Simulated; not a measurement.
## armchair WS2 nanoribbon (N = 6, bare edges): bands by functional and under strain

Wanted: the relaxed geometry and the bands of the armchair WS2 nanoribbon (N = 6, bare edges).

Program: an electronic-structure code. Level of theory: DFT PBE, plane waves, PAW; relaxation of a wire's period, in the first sound run; inputs show where later runs differ. Results are calculated unless marked as measured.

## Step 1: The starting structure

The cell holds 18 atoms: 6 W and 12 S. Cell: a = 14.950 Å, b = 10.140 Å, c = 5.508 Å, α = 90.0°, β = 90.0°, γ = 90.0°. Vacuum lies along a and b. The structure's axis is c.

## Step 2: The relaxed wire

Band widths follow the bond lengths, so the wire is relaxed first. The atoms and the third cell vector are free; the box across stays fixed as vacuum. Moments are seeded so that a magnetic state can form if it lies lower. A Fermi-Dirac smearing is set since the result may be a metal. The pressure printed is a third of the stress's trace over the whole box, vacuum included; only the stress along the axis is relaxed.

input.yaml

```yaml
crystal:
  lattice:
    - [14.95, 0.0, 0.0]
    - [0.0, 10.14, 0.0]
    - [0.0, 0.0, 5.5079215681]
  atoms:
    - { symbol: W, position: [0.234113712, 0.5, 0.0], spin: 0.3 }
    - { symbol: W, position: [0.446822742, 0.5, 0.0] }
    - { symbol: W, position: [0.659531773, 0.5, 0.0] }
    - { symbol: S, position: [0.234113712, 0.654832347, 0.333333333] }
    - { symbol: S, position: [0.234113712, 0.345167653, 0.333333333] }
    - { symbol: S, position: [0.446822742, 0.654832347, 0.333333333] }
    - { symbol: S, position: [0.446822742, 0.345167653, 0.333333333] }
    - { symbol: S, position: [0.659531773, 0.654832347, 0.333333333] }
    - { symbol: S, position: [0.659531773, 0.345167653, 0.333333333] }
    - { symbol: W, position: [0.340468227, 0.5, 0.5] }
    - { symbol: W, position: [0.553177258, 0.5, 0.5] }
    - { symbol: W, position: [0.765886288, 0.5, 0.5], spin: 0.3 }
    - { symbol: S, position: [0.340468227, 0.654832347, 0.833333333] }
    - { symbol: S, position: [0.340468227, 0.345167653, 0.833333333] }
    - { symbol: S, position: [0.553177258, 0.654832347, 0.833333333] }
    - { symbol: S, position: [0.553177258, 0.345167653, 0.833333333] }
    - { symbol: S, position: [0.765886288, 0.654832347, 0.833333333] }
    - { symbol: S, position: [0.765886288, 0.345167653, 0.833333333] }
magnetization:
  spin_polarized: true
kpoints:
  mp_grid: { grid: [1, 1, 15] }
scf:
  occupations: { method: fermi_dirac, width: 0.05 }
hamiltonian:
  xc: pbe
relax:
  cell: { fix: [a, b, alpha, beta, gamma] }
  max_steps: 60
```

Run with:

```console
dft run input.yaml --threads 4 --pin off --max-ram 16384MiB --backend cpu --events-out ev --progress --plain --runs-dir out
```

Numbers of over 12 decimals in the logs are rounded to 6 here.

The log of the run:

```text
Engine: dft, x86_64-unknown-linux-gnu
Pseudopotentials: kind: paw
Pseudopotential: W, paw, valence charge 14, recommended cutoff 420 eV (normal), W.paw
Pseudopotential: S, paw, valence charge 6, recommended cutoff 420 eV (normal), S.paw
Functional definition: PBE
  parameter kappa = 0.804
  parameter beta = 0.066725
  exchange = pbe_x(kappa = kappa, mu = beta*pi^2/3)
  correlation = pbe_c(beta = beta)
Crystal: 18 atoms, lattice volume = 834.962 Å³
Basis set: ecut = 420 eV, 16279 PW (Γ), exchange–correlation on 200×144×80 points (8 copies of the dense FFT grid, shifted against one another)
Bands: 97, of which v1, the nominal top of the filled ones, is band 78 counted from 1 (77 counted from 0)
Symmetry: 4 space group operations
Space group: Pmc21 (ITA 26), of the structure as read, at distance tolerance 9.4e-5 Å
Magnetic group: BNS 26.66 (UNI 164), of the structure as read, at distance tolerance 9.4e-5 Å
k-points: 8 of 15 (time reversal used)
Non-local potential: W, projectors of the file, l = 0: 3, l = 1: 2, l = 2: 2, l = 3: 1
Non-local potential: S, projectors of the file, l = 0: 2, l = 1: 2, l = 2: 2
PAW form: soft (Blöchl's): semilocal exchange-correlation on the pseudo side does not see the compensation charge
PAW one-centre angular grid: W, 590 points (default); XC on 64 Gauss nodes
PAW one-centre angular grid: S, 110 points (default); XC on 64 Gauss nodes
Initial density: superposition of atomic densities (neutral atoms: chi_scale 0, normalization atom)
Starting moments: Σ|m| = 0.6 μB on 2 of 18 sites
Initial wavefunctions: pseudopotential atomic-orbital guess
Functional: x = pbe(κ = 0.804, μ = 0.219515), c = pbe(β = 0.066725)
SCF iter   1: F=—  HF=-73143.855632 eV  |F-HF|=—  |Δ(HF+E_count)|=         —  Δρ=1.78e-2 (↑1.78e-2 ↓1.71e-2)  dr2=2.00e1  dr2_m=1.13e-2  M=0.025 μB ∫|m|=0.504 μB  β_m=0.30  ethr=3.10e-3  ⟨swp⟩=8.1  Hψ=6993  notcnv=0
Mixer restart at iter 1: flushing history
preconditioner: auto → Resta (q_TF=auto, 2.063 Å⁻¹)  ε∞=3.8  [insulator: Δε(μ)=0.260 eV  Ē_g=8.020 eV  σ=0.050 eV  W_gap=0.86  n_scr=116 (ndim 8)  ℏωp=13.4 eV  f_vac=0.508  D(μ)=0.54/eV (n_scr^D=0)  ε∞_Penn≈3.8  vacuum switching on, ρ_ref=4.7e-3 e/Å³]
spin=Collinear: Resta preconditioning applied to the charge; magnetization (m = ρ↑ − ρ↓) channel mixes plain (no charge-response kernel on spin).
SCF iter   2: F=—  HF=-73140.218881 eV  |F-HF|=—  |Δ(HF+E_count)|=    3.64e0  Δρ=1.03e-2 (↑1.03e-2 ↓1.02e-2)  dr2=5.48e0  dr2_m=5.00e-3  M=0.066 μB ∫|m|=0.479 μB  β_m=0.44  ethr=3.10e-3  ⟨swp⟩=3.0  Hψ=2801  notcnv=0  defer=82
SCF iter   3: F=—  HF=-73138.934538 eV  |F-HF|=—  |Δ(HF+E_count)|=    1.28e0  Δρ=4.33e-3 (↑4.08e-3 ↓4.33e-3)  dr2=6.49e-1  dr2_m=1.20e-3  M=0.131 μB ∫|m|=0.421 μB  β_m=0.60  ethr=3.10e-3  ⟨swp⟩=2.4  Hψ=2418  notcnv=0  defer=83
SCF iter   4: F=—  HF=-73139.052622 eV  |F-HF|=—  |Δ(HF+E_count)|=   1.18e-1  Δρ=1.48e-3 (↑1.48e-3 ↓1.38e-3)  dr2=1.83e-1  dr2_m=4.17e-4  M=0.106 μB ∫|m|=0.359 μB  β_m=0.58  ethr=4.16e-4  ⟨swp⟩=3.1  Hψ=2825  notcnv=0  defer=77
SCF iter   5: F=—  HF=-73139.044028 eV  |F-HF|=—  |Δ(HF+E_count)|=         —  Δρ=9.20e-4 (↑8.00e-4 ↓9.20e-4)  dr2=4.89e-2  dr2_m=9.59e-4  M=0.083 μB ∫|m|=0.260 μB  β_m=0.58  ethr=1.17e-4  ⟨swp⟩=2.0  Hψ=2441  notcnv=0  defer=77
SCF iter   6: F=—  HF=-73139.043474 eV  |F-HF|=—  |Δ(HF+E_count)|=   5.54e-4  Δρ=4.35e-4 (↑4.35e-4 ↓3.47e-4)  dr2=1.48e-2  dr2_m=3.52e-4  M=0.068 μB ∫|m|=0.216 μB  β_m=0.54  ethr=3.13e-5  ⟨swp⟩=2.0  Hψ=2323  notcnv=0  defer=77
SCF iter   7: F=—  HF=-73139.043382 eV  |F-HF|=—  |Δ(HF+E_count)|=   9.23e-5  Δρ=2.60e-4 (↑2.43e-4 ↓2.60e-4)  dr2=1.80e-3  dr2_m=2.39e-4  M=0.063 μB ∫|m|=0.197 μB  β_m=0.73  ethr=9.46e-6  ⟨swp⟩=2.0  Hψ=2073  notcnv=0  defer=77
SCF iter   8: F=—  HF=-73139.044359 eV  |F-HF|=—  |Δ(HF+E_count)|=   9.77e-4  Δρ=2.08e-4 (↑2.06e-4 ↓2.08e-4)  dr2=3.11e-3  dr2_m=8.71e-5  M=0.051 μB ∫|m|=0.151 μB  β_m=0.55  ethr=1.16e-6  ⟨swp⟩=2.0  Hψ=2317  notcnv=0  defer=77
SCF iter   9: F=—  HF=-73139.044104 eV  |F-HF|=—  |Δ(HF+E_count)|=   2.54e-4  Δρ=1.01e-4 (↑1.01e-4 ↓6.87e-5)  dr2=5.45e-5  dr2_m=4.85e-5  M=0.044 μB ∫|m|=0.131 μB  β_m=0.72  ethr=1.16e-6  ⟨swp⟩=2.0  Hψ=2148  notcnv=0  defer=77
SCF iter  10: F=—  HF=-73139.044226 eV  |F-HF|=—  |Δ(HF+E_count)|=   1.22e-4  Δρ=6.27e-5 (↑5.14e-5 ↓6.27e-5)  dr2=9.93e-6  dr2_m=2.42e-5  M=0.034 μB ∫|m|=0.098 μB  β_m=0.86  ethr=3.50e-8  ⟨swp⟩=2.5  Hψ=2993  notcnv=0  defer=77
SCF iter  11: F=—  HF=-73139.044316 eV  |F-HF|=—  |Δ(HF+E_count)|=   8.96e-5  Δρ=4.12e-5 (↑4.12e-5 ↓3.37e-5)  dr2=4.02e-6  dr2_m=1.03e-5  M=0.023 μB ∫|m|=0.066 μB  β_m=0.93  ethr=6.37e-9  ⟨swp⟩=3.0  Hψ=3455  notcnv=0  defer=77
SCF iter  12: F=—  HF=-73139.044381 eV  |F-HF|=—  |Δ(HF+E_count)|=   6.53e-5  Δρ=1.87e-5 (↑1.87e-5 ↓1.61e-5)  dr2=1.18e-5  dr2_m=1.16e-6  M=0.008 μB ∫|m|=0.022 μB  β_m=0.82  ethr=2.58e-9  ⟨swp⟩=4.0  Hψ=4185  notcnv=0  defer=77
SCF iter  13: F=—  HF=-73139.044386 eV  |F-HF|=—  |Δ(HF+E_count)|=   4.95e-6  Δρ=9.49e-6 (↑9.49e-6 ↓8.67e-6)  dr2=2.50e-6  dr2_m=3.91e-7  M=0.004 μB ∫|m|=0.012 μB  β_m=0.81  ethr=2.58e-9  ⟨swp⟩=2.9  Hψ=2907  notcnv=0  defer=77
SCF iter  14: F=—  HF=-73139.044389 eV  |F-HF|=—  |Δ(HF+E_count)|=   2.46e-6  Δρ=4.06e-6 (↑4.06e-6 ↓3.47e-6)  dr2=2.43e-7  dr2_m=8.26e-8  M=0.002 μB ∫|m|=0.005 μB  β_m=0.90  ethr=1.60e-9  ⟨swp⟩=3.0  Hψ=2865  notcnv=0  defer=77
SCF iter  15: F=—  HF=-73139.044389 eV  |F-HF|=—  |Δ(HF+E_count)|=   5.83e-7  Δρ=2.08e-6 (↑1.85e-6 ↓2.08e-6)  dr2=2.65e-7  dr2_m=1.57e-8  M=0.001 μB ∫|m|=0.002 μB  β_m=0.77  ethr=1.56e-10  ⟨swp⟩=3.0  Hψ=3205  notcnv=0  defer=77
SCF iter  16: F=—  HF=-73139.044389 eV  |F-HF|=—  |Δ(HF+E_count)|=   3.68e-8  Δρ=1.35e-6 (↑1.35e-6 ↓8.18e-7)  dr2=5.04e-8  dr2_m=6.64e-9  M=0.000 μB ∫|m|=0.001 μB  β_m=0.82  ethr=1.56e-10  ⟨swp⟩=2.1  Hψ=2749  notcnv=0  defer=77
SCF iter  17: F=—  HF=-73139.044389 eV  |F-HF|=—  |Δ(HF+E_count)|=   2.69e-8  Δρ=6.53e-7 (↑4.98e-7 ↓6.53e-7)  dr2=1.10e-8  dr2_m=1.71e-9  M=0.000 μB ∫|m|=0.000 μB  β_m=0.79  ethr=3.23e-11  ⟨swp⟩=2.2  Hψ=2768  notcnv=0  defer=77
SCF iter  18: F=—  HF=-73139.044389 eV  |F-HF|=—  |Δ(HF+E_count)|=   5.17e-9  Δρ=5.27e-7 (↑5.27e-7 ↓4.30e-7)  dr2=1.36e-8  dr2_m=7.51e-10  M=0.000 μB ∫|m|=0.000 μB  β_m=0.67  ethr=7.07e-12  ⟨swp⟩=2.1  Hψ=2740  notcnv=0  defer=77
SCF iter  19: F=—  HF=-73139.044389 eV  |F-HF|=—  |Δ(HF+E_count)|=  5.38e-10  Δρ=3.33e-7 (↑3.33e-7 ↓2.72e-7)  dr2=6.04e-9  dr2_m=3.18e-10  M=0.000 μB ∫|m|=0.000 μB  β_m=0.68  ethr=7.07e-12  ⟨swp⟩=1.9  Hψ=3622  notcnv=0
[...]
spin=Collinear: Resta preconditioning applied to the charge; magnetization (m = ρ↑ − ρ↓) channel mixes plain (no charge-response kernel on spin).
SCF iter   2: F=—  HF=-73140.314293 eV  |F-HF|=—  |Δ(HF+E_count)|=   3.65e-4  Δρ=2.13e-6 (↑2.13e-6 ↓2.13e-6)  dr2=4.83e-8  dr2_m=7.31e-12  M=-0.000 μB ∫|m|=0.000 μB  β_m=0.58  ethr=1.10e-10  ⟨swp⟩=4.1  Hψ=4468  notcnv=0
SCF iter   3: F=—  HF=-73140.314293 eV  |F-HF|=—  |Δ(HF+E_count)|=   1.15e-8  Δρ=1.04e-6 (↑1.04e-6 ↓1.04e-6)  dr2=2.39e-8  dr2_m=3.65e-12  M=-0.000 μB ∫|m|=0.000 μB  β_m=0.57  ethr=3.10e-11  ⟨swp⟩=2.0  Hψ=2224  notcnv=0
SCF iter   4: F=—  HF=-73140.314293 eV  |F-HF|=—  |Δ(HF+E_count)|=   1.92e-9  Δρ=2.64e-7 (↑2.50e-7 ↓2.64e-7)  dr2=3.06e-9  dr2_m=1.64e-12  M=-0.000 μB ∫|m|=0.000 μB  β_m=0.62  ethr=1.53e-11  ⟨swp⟩=2.0  Hψ=2038  notcnv=0
SCF iter   5: F=—  HF=-73140.314293 eV  |F-HF|=—  |Δ(HF+E_count)|=   1.15e-9  Δρ=1.09e-7 (↑1.01e-7 ↓1.09e-7)  dr2=4.27e-10  dr2_m=7.70e-13  M=-0.000 μB ∫|m|=0.000 μB  β_m=0.80  ethr=1.96e-12  ⟨swp⟩=2.0  Hψ=2356  notcnv=0
SCF iter   6: F=—  HF=-73140.314293 eV  |F-HF|=—  |Δ(HF+E_count)|=  4.37e-11  Δρ=3.62e-8 (↑3.62e-8 ↓3.40e-8)  dr2=1.32e-10  dr2_m=1.70e-13  M=-0.000 μB ∫|m|=0.000 μB  β_m=0.81  ethr=1.00e-12  ⟨swp⟩=2.0  Hψ=2048  notcnv=0
SCF iter   7: F=—  HF=-73140.314293 eV  |F-HF|=—  |Δ(HF+E_count)|=  5.82e-11  Δρ=5.12e-8 (↑5.12e-8 ↓4.90e-8)  dr2=3.96e-10  dr2_m=4.64e-14  M=-0.000 μB ∫|m|=0.000 μB  β_m=0.64  ethr=1.00e-12  ⟨swp⟩=1.0  Hψ=1552  notcnv=0
SCF iter   8: F=-73140.314293 eV  HF=-73140.314293 eV  |F-HF|=8.73e-11  |Δ(HF+E_count)|=    0.00e0  Δρ=2.99e-8 (↑2.99e-8 ↓2.76e-8)  dr2=1.20e-10  dr2_m=2.25e-14  M=-0.000 μB ∫|m|=0.000 μB  ethr=1.00e-12  ⟨swp⟩=3.0  Hψ=4368  notcnv=0
the starting moments were not kept: the SCF closed with an absolute magnetisation of 1.0e-6 μB, where they sum to 0.6 μB in size (2 sites). That is at most 0.1 of that sum. Measured as dr2_m measures the in/out step, that magnetisation stands 3.9e-14 eV from none, at or under the dr2_threshold of 1.8e-10 eV: it is no larger than a step whose dr2_m would equal this threshold.
SCF 8 converged in 8 iterations: F = -73140.314293 eV  dr2 = 1.20e-10
  greatest PAW one-centre occupation: 1.000 electrons in one spin orbital (limit 2), on the W atom at site 2 (counted from 0), in its partial waves of l = 0
relax step   8: F+E_penalty+E_count = -73140.31429342 eV  Δ(F+E_penalty+E_count) = +4.891e-4 eV  max|allowed force component| = 5.943e-3 eV/Å  Δτ_max = 0.0000 Å  P = +0.009 GPa  Ω = 827.020 Å³  fix = [a, b, alpha, beta, gamma]  reactions: a -0.015, b +0.045 GPa  stress off target by 3.17e-3 GPa on what of the cell is left free  SCF on the basis re-selected at this cell (its energy is not comparable with the rows above)  (8 SCF iters)
basis re-selected at this cell: Δ(F+E_penalty+E_count) = +4.891e-4 eV, ΔP = +0.000 GPa vs the last step (what re-selecting the basis moved, of the pressure what is left beyond the Pulay correction that the steps carried, after the strain that the cell walked since its last selection, with what the two solves' SCF thresholds leave and, on support functions, any second-order correction that the steps lacked; it is no m [...]
SCF converged after 8 iterations
Magnetization: -0.0000 μB (78.0000 up, 78.0000 down)
Absolute magnetization: 0.0000 μB (∫|ρ↑−ρ↓|, with the PAW one-centre terms)
Spin contamination: 0.0000 ħ² per cell (⟨S²⟩ above its minimum at these occupations)
Per-site moments (μB) at R_I (Å): [(-1.102729362579988e-7, 0.942730), (2.3701182919615058e-8, 0.997035), (8.212491877289604e-8, 0.979823), (1.6607654318938856e-8, 0.942730), (1.6607654476180662e-8, 0.942730), (-6.392689269915225e-9, 0.997035), (-6.3926891612532685e-9, 0.997035), (-8.633568620035535e-10, 0.979823), (-8.633567627173005e-10, 0.979823), (8.212491856722403e-8, 0.979823), (2.3701183001651784e-8, 0.997035), (-1.1027293607627078e-7, 0.942730), (-8.633568321776533e-10, 0.979823), (-8.633567044398475e-10, 0.979823), (-6.392689226971237e-9, 0.997035), (-6.392689159463042e-9, 0.997035), (1.660765432850103e-8, 0.942730), (1.6607654412947333e-8, 0.942730)]
Free energy (F): -73140.314293 eV
Harris-Foulkes:  -73140.314293 eV  (|F-HF|=8.73e-11)
Internal energy: -73140.306501 eV  (E = F + TS)
E sigma→0 (E₀):  -73140.310397 eV
Entropy (-TS):   -0.007792 eV (-0.433 meV/atom)
Fermi energy:    1.342377 eV
--- Per-component energies (eV) ---
  E_band       = -2683.319817
  E_kinetic    = 3979.453730
  E_local      = -40995.824723  (includes V_loc(G=0)·N_el)
  E_nonlocal   = 347.068013
  E_hartree    = 18635.046132
  E_xc         = -2761.187114
  E_vxc        = -2473.856596  (∫ρ·V_xc dr)
  E_paw        = -58578.711199  (= ΣΔE_a)
  E_vpaw       = -810.252743  (= ΣTr[D̂ρ^β])
  E_aug_tail   = -0.000348  (compensation charges beyond the density's cutoff)
  E_ewald      = 6233.849007
  E_smearing   = -0.007792  (= −TS)
  E_closure    = 0.000000  (closes the sum)
  Σ components = -73140.314293   (vs F -73140.314293, Δ=0.00e0)
--- Forces (eV/Å), atoms counted from 1 ---
  atom   1  W      0.00124621     0.00000000     0.00209584
  atom   2  W     -0.00532704     0.00000000     0.00177328
  atom   3  W      0.00160209     0.00000000    -0.00594276
  atom   4  S      0.00108759     0.00040320    -0.00160982
  atom   5  S      0.00108759    -0.00040320    -0.00160982
  atom   6  S      0.00066414     0.00280191     0.00225441
  atom   7  S      0.00066414    -0.00280191     0.00225441
  atom   8  S     -0.00206416    -0.00124179     0.00039119
  atom   9  S     -0.00206416     0.00124179     0.00039119
  atom  10  W     -0.00160209     0.00000000    -0.00594276
  atom  11  W      0.00532704     0.00000000     0.00177328
  atom  12  W     -0.00124621     0.00000000     0.00209584
  atom  13  S      0.00206416    -0.00124179     0.00039119
  atom  14  S      0.00206416     0.00124179     0.00039119
  atom  15  S     -0.00066414     0.00280191     0.00225441
  atom  16  S     -0.00066414    -0.00280191     0.00225441
  atom  17  S     -0.00108759     0.00040320    -0.00160982
  atom  18  S     -0.00108759    -0.00040320    -0.00160982
  max |Σ_I F_I| component: 4.16e-6 eV/Å
--- Stress (GPa, compression-positive) ---
       -0.015256       0.000000       0.000000
        0.000000       0.045060       0.000000
        0.000000       0.000000      -0.003173
  P = ⅓ Tr σ = 0.0089 GPa (0.089 kbar)
--- Relaxed structure (7 steps of the walk, 7 accepted, 1 SCFs on fresh bases) ---
  F+E_penalty+E_count = -73140.31429342 eV   max|allowed force component| = 5.943e-3 eV/Å   (the final SCF, on the basis selected at the relaxed cell)
  cell:  # Å, volume = 827.0196 Å³
    - [14.95, 0.0, 0.0]
    - [0.0, 10.14, 0.0]
    - [0.0, 0.0, 5.455526]
  atoms:
    - { symbol: W, position: [0.251250, 0.5, 0.029914] }
    - { symbol: W, position: [0.446072, 0.5, -0.00677062] }
    - { symbol: W, position: [0.667319, 0.5, 0.011525] }
    - { symbol: S, position: [0.225836, 0.656742, 0.322773] }
    - { symbol: S, position: [0.225836, 0.343258, 0.322773] }
    - { symbol: S, position: [0.443295, 0.651729, 0.334844] }
    - { symbol: S, position: [0.443295, 0.348271, 0.334844] }
    - { symbol: S, position: [0.657535, 0.661903, 0.325049] }
    - { symbol: S, position: [0.657535, 0.338097, 0.325049] }
    - { symbol: W, position: [0.332681, 0.5, 0.511525] }
    - { symbol: W, position: [0.553928, 0.5, 0.493229] }
    - { symbol: W, position: [0.748750, 0.5, 0.529914] }
    - { symbol: S, position: [0.342465, 0.661903, 0.825049] }
    - { symbol: S, position: [0.342465, 0.338097, 0.825049] }
    - { symbol: S, position: [0.556705, 0.651729, 0.834844] }
    - { symbol: S, position: [0.556705, 0.348271, 0.834844] }
    - { symbol: S, position: [0.774164, 0.656742, 0.822773] }
    - { symbol: S, position: [0.774164, 0.343258, 0.822773] }
```

It took 4.6 min on 4 threads of Intel Xeon Platinum 8488C (Sapphire Rapids), shared host; peak memory 2.3 GiB; 17 min of CPU time.

Step by step:

```
step  energy less that of the first step (eV)  largest force component (eV/Å)  pressure (GPa)  volume (Å³)
   1                                   0.0000                          2.3612           -1.32       834.96
   2                                  -1.0175                          0.6413            0.22       826.32
   3                                  -1.2417                          0.2576            0.22       826.54
   4                                  -1.2636                          0.1467            0.05       826.76
   5                                  -1.2694                          0.0805           -0.01       827.06
   6                                  -1.2700                          0.0503            0.04       826.36
   7                                  -1.2704                          0.0059            0.01       827.02
  8*                                  -1.2699                          0.0059            0.01       827.02
```

Relaxation steps marked * repeat the geometry before them on a plane-wave basis chosen anew for their cell, so energy and pressure can jump there.

The run keeps the 4 symmetry operations that it works with, so distortions that break them were not tested.

```
cell as run  before  after  change
      c (Å)   5.508  5.456  -1.0 %
```

The atoms that moved most (Å, along periodic axes as changes of fractional coordinates times the final cell, across vacuum about the mean position):

```
atom      dx      dy      dz  length
  W1   0.256   0.000   0.163   0.304
 W12  -0.256   0.000   0.163   0.304
  S5  -0.124  -0.019  -0.058   0.138
  S4  -0.124   0.019  -0.058   0.138
 S18   0.124  -0.019  -0.058   0.138
 S17   0.124   0.019  -0.058   0.138
 W10  -0.116   0.000   0.063   0.132
  W3   0.116   0.000   0.063   0.132
```

This step gave:

```yaml
energy_at_zero_smearing: -73140.3104 eV
cell_length_along_the_wire: 5.456 Å
```

The cell's length comes to 5.456 Å with no moment.

(Continued in part 2 of 4.)

[Logs are printed without paths, hosts, clocks, repeated set-up lines and the standing remarks that a program may print on its own settings, such as how far it seeks lower states.]

[Hosts, paths, dates, database ids (printed as entryN), source tags and the programs' standing remarks are cut or masked in the printed files.]
